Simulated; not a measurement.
**KLuSe2 (NaFeO2 type): other levels of theory at one geometry**

The task here is to estimate one member of a computed series from the others.

Program: an electronic-structure code. Level of theory: DFT at several levels, plane waves, PAW. These are calculated values, not measurements.

2 further runs of the same task are left out: 1 that didn't finish, 1 set aside as unsound or not needed.

### Starting point

It takes space group R-3m (No. 166, trigonal). The conventional cell has a = 4.140 Å, b = 4.140 Å, c = 23.003 Å, α = 90.00°, β = 90.00°, γ = 120.00°. Around K (site symmetry -3m) lie 6 Se at 3.31 Å. Lu (site symmetry -3m) is surrounded by 6 Se at 2.85 Å. Se (site symmetry 3m) has 3 Lu at 2.85 Å and 3 K at 3.31 Å as nearest neighbours.

Coordinates:

```xyz
4
Lattice="2.0701 1.1952 7.6676 -2.0701 1.1952 7.6676 0.0000 -2.3903 7.6676" Properties=species:S:1:pos:R:3 pbc="T T T"
K     0.0000    0.0000   11.5014
Lu    0.0000    0.0000    0.0000
Se    0.0000    0.0000    6.1193
Se    0.0000    0.0000   16.8836
```

An earlier run at PBE left this cell at 28.455 Å³/atom and -0.01 GPa (10×10×10 mesh), gap on the mesh 1.99 eV.

Levels to run: PBE+SOC; r²SCAN; PBEsol; LDA. Hardware: 2 threads of Arm Neoverse V1, shared host.

Set-up of the first run:

The input, input.yaml:

```yaml
crystal:
  lattice:
    - [2.0700670068, 1.1951537436, 7.667605621]
    - [-2.0700670068, 1.1951537436, 7.667605621]
    - [0.0, -2.3903074873, 7.667605621]
  atoms:
    - { symbol: K, position: [0.5, 0.5, 0.5] }
    - { symbol: Lu, position: [0.0, 0.0, 0.0] }
    - { symbol: Se, position: [0.2660219622, 0.2660219622, 0.2660219622] }
    - { symbol: Se, position: [0.7339780378, 0.7339780378, 0.7339780378] }
basis:
  ecutwfc: 420
  ecutrho_ratio: 4
kpoints:
  mp_grid: { grid: [10, 10, 10] }
hamiltonian:
  xc: pbe
scf:
  occupations: { method: gaussian, width: 0.05 }
output:
  forces: true
  stress: true
  eigenvalues: true
  populations: true
  hubbard: { sites: [{ species: Lu, l: f }] }
  dos: { projected: true, de: 0.02 }
  write_density: true
  write_potential: true
  elf: true
  volumetric_format: npy
magnetization:
  noncollinear: true
  spin_orbit: true
```

Launch:

```
$ dft run input.yaml --threads 2 --pin off --max-ram 2662MiB --backend cpu --events-out ev --progress --plain --runs-dir out
```

Steps of the session up to this table: PBE+SOC; r²SCAN; PBEsol; LDA.

One of the session's tables, all rows but one given; the rest of the session is left out.

| level | gap on the mesh (eV) | pressure (GPa) |
| --- | --- | --- |
| PBE | 1.99 | 0.0 |
| LDA | 1.82 | -4.1 |
| PBEsol | ? | ? |
| PBE+SOC | 1.83 | -0.1 |
| r²SCAN | 2.40 | -1.0 |

Estimate the missing values for PBEsol.

As computed: gap on the mesh (eV): 1.90; pressure (GPa): -2.2. In the column «gap on the mesh (eV)» it lies between PBE+SOC (1.83) and PBE (1.99).

The pressure runs from -4.1 GPa (LDA) to 0.0 GPa (PBE); a negative pressure means that level wants a smaller cell, a positive one a larger cell. The gap is widest with r²SCAN (2.40 eV) and narrowest with LDA (1.82 eV). Total energies of different levels have different zeros and can't be compared.

Wall time of the runs with 4 atoms in the input: PBEsol single point, 22 s; LDA single point, 22 s; r2SCAN single point, 61 s; PBE single point, 87 s; PBE single point with spin-orbit coupling, 3.6 min. They ran on 2 threads of Arm Neoverse V1. The times give a sense of scale, and aren't a controlled comparison. The machines were shared, and the program was a development build.
